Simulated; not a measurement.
Input

```yaml
crystal:
  lattice:
    - [4.8579761663, 0.0, 0.0]
    - [-2.4289880831, 4.207130771, 0.0]
    - [0.0, 0.0, 3.0278803973]
  atoms:
    - { symbol: Hf, position: [1.0, 1.0, 1.0] }
    - { symbol: Hf, position: [0.3333333333, 0.6666666667, 0.5] }
    - { symbol: Hf, position: [0.6666666667, 0.3333333333, 0.5] }
hamiltonian:
  xc: lda
  pseudopotentials:
    kind: paw
    paw:
      Hf: "pseudopotentials/Hf.paw"
basis:
  ecutwfc: 420
  fft_grid_basis: typed
kpoints:
  mp_grid: { grid: [9, 9, 12], shift: [0, 0, 0] }
magnetization:
  spin_polarized: false
scf:
  occupations: { method: fermi_dirac, width: 0.1 }
  lower_state_search: "off"
output:
  stress: true
```

and its output:

```
Warning: the record states the generating functional pbe (its physics header spells it `PBE`), which answers neither for hamiltonian.xc's functional nor for the lda family's — results may be inconsistent (PPs are generated against a specific XC)
Engine: dft, aarch64-unknown-linux-gnu
Pseudopotentials: kind: paw
Pseudopotential: Hf, paw, valence charge 26, recommended cutoff 420 eV (normal) 
Functional definition: SPW92
  exchange = slater_x
  correlation = pw_c
Crystal: 3 atoms, lattice volume = 61.884 Å³
Basis set: ecut = 420 eV, 1193 PW (Γ)
Bands: 47, of which v1, the nominal top of the filled ones, is band 39 counted from 1 (38 counted from 0)
Symmetry: 24 space group operations
Space group: P6/mmm (ITA 191), of the structure as read, at distance tolerance 4.0e-5 Å
k-points: 84 of 972
Non-local potential: Hf, projectors of the file, l = 0: 3, l = 1: 2, l = 2: 2, l = 3: 3
PAW form: soft (Blöchl's): semilocal exchange-correlation on the pseudo side does not see the compensation charge
PAW frozen core: Hf, regenerated for the run's functional, and the local potential with it (the file was generated under x = pbe(κ = 0.804, μ = 0.2195149727645171), c = pbe(β = 0.06672455060314922))
PAW one-centre angular grid: Hf, 590 points (default); XC on 64 Gauss nodes
Initial density: superposition of atomic densities (neutral atoms: chi_scale 0, normalization atom), corrected by the library's trained network
Initial wavefunctions: pseudopotential atomic-orbital guess
Functional: x = slater, c = lda
SCF iter   1: F=—  HF=-46430.590616 eV  |F-HF|=—  |Δ(HF+E_count)|=         —  Δρ=1.32e-2  dr2=2.97e-1  ethr=1.77e-3  ⟨swp⟩=4.9  Hψ=11780  notcnv=0
SCF iter   2: F=—  HF=-46430.548150 eV  |F-HF|=—  |Δ(HF+E_count)|=   4.25e-2  Δρ=5.29e-3  dr2=3.42e-2  ethr=3.81e-4  ⟨swp⟩=1.5  Hψ=4692  notcnv=0
SCF iter   3: F=—  HF=-46430.541958 eV  |F-HF|=—  |Δ(HF+E_count)|=   6.19e-3  Δρ=1.86e-3  dr2=3.39e-3  ethr=4.39e-5  ⟨swp⟩=2.0  Hψ=6100  notcnv=0
SCF iter   4: F=—  HF=-46430.540425 eV  |F-HF|=—  |Δ(HF+E_count)|=   1.53e-3  Δρ=1.07e-3  dr2=9.51e-4  ethr=4.35e-6  ⟨swp⟩=2.0  Hψ=7255  notcnv=0
SCF iter   5: F=—  HF=-46430.540388 eV  |F-HF|=—  |Δ(HF+E_count)|=   3.79e-5  Δρ=2.81e-4  dr2=6.26e-5  ethr=1.22e-6  ⟨swp⟩=2.0  Hψ=7228  notcnv=0
SCF iter   6: F=—  HF=-46430.540380 eV  |F-HF|=—  |Δ(HF+E_count)|=   7.54e-6  Δρ=1.18e-4  dr2=8.80e-6  ethr=8.02e-8  ⟨swp⟩=2.1  Hψ=7146  notcnv=0
SCF iter   7: F=—  HF=-46430.540368 eV  |F-HF|=—  |Δ(HF+E_count)|=   1.17e-5  Δρ=6.62e-5  dr2=2.93e-6  ethr=1.13e-8  ⟨swp⟩=2.4  Hψ=7284  notcnv=0
SCF iter   8: F=—  HF=-46430.540368 eV  |F-HF|=—  |Δ(HF+E_count)|=   2.83e-7  Δρ=2.22e-5  dr2=7.45e-7  ethr=3.76e-9  ⟨swp⟩=2.0  Hψ=7234  notcnv=0
SCF iter   9: F=-46430.540368 eV  HF=-46430.540368 eV  |F-HF|=2.01e-8  |Δ(HF+E_count)|=   1.52e-7  Δρ=5.60e-6  dr2=3.19e-8  ethr=1.28e-10  ⟨swp⟩=4.2  Hψ=17680  notcnv=0
SCF 1 converged in 9 iterations: F = -46430.540368 eV  dr2 = 3.19e-8
SCF converged after 9 iterations
Free energy (F): -46430.540368 eV
Harris-Foulkes:  -46430.540368 eV  (|F-HF|=2.01e-8)
Internal energy: -46430.458355 eV  (E = F + TS)
E sigma→0 (E₀):  -46430.499362 eV
Entropy (-TS):   -0.082012 eV (-27.337 meV/atom)
Fermi energy:    21.184407 eV
--- Per-component energies (eV) ---
  E_band       = 230.404636
  E_kinetic    = 1283.858003
  E_local      = -14652.492184  (includes V_loc(G=0)·N_el)
  E_nonlocal   = -3697.617310
  E_hartree    = 6931.879411
  E_xc         = -896.030584
  E_vxc        = -803.960577  (∫ρ·V_xc dr)
  E_paw        = -20059.706234  (= ΣΔE_a)
  E_vpaw       = 4236.855897  (= ΣTr[D̂ρ^β])
  E_aug_tail   = -0.000004  (compensation charges beyond the density's cutoff)
  E_ewald      = -15347.721181
  E_core_change = 7.371728  (= ΣΔE_core)
  E_smearing   = -0.082012  (= −TS)
  E_closure    = 0.000000  (closes the sum)
  Σ components = -46430.540368   (vs F -46430.540368, Δ=0.00e0)
--- Stress (GPa, compression-positive) ---
       -0.026114       0.000000       0.000000
        0.000000      -0.026114       0.000000
        0.000000       0.000000       0.080101
  P = ⅓ Tr σ = 0.0093 GPa (0.093 kbar)
```

The run behind this (3 atoms in its input) took 8.1 s of wall time on 2 threads of Arm Neoverse V1. The host was shared, so the time is rough. The program was a development build.
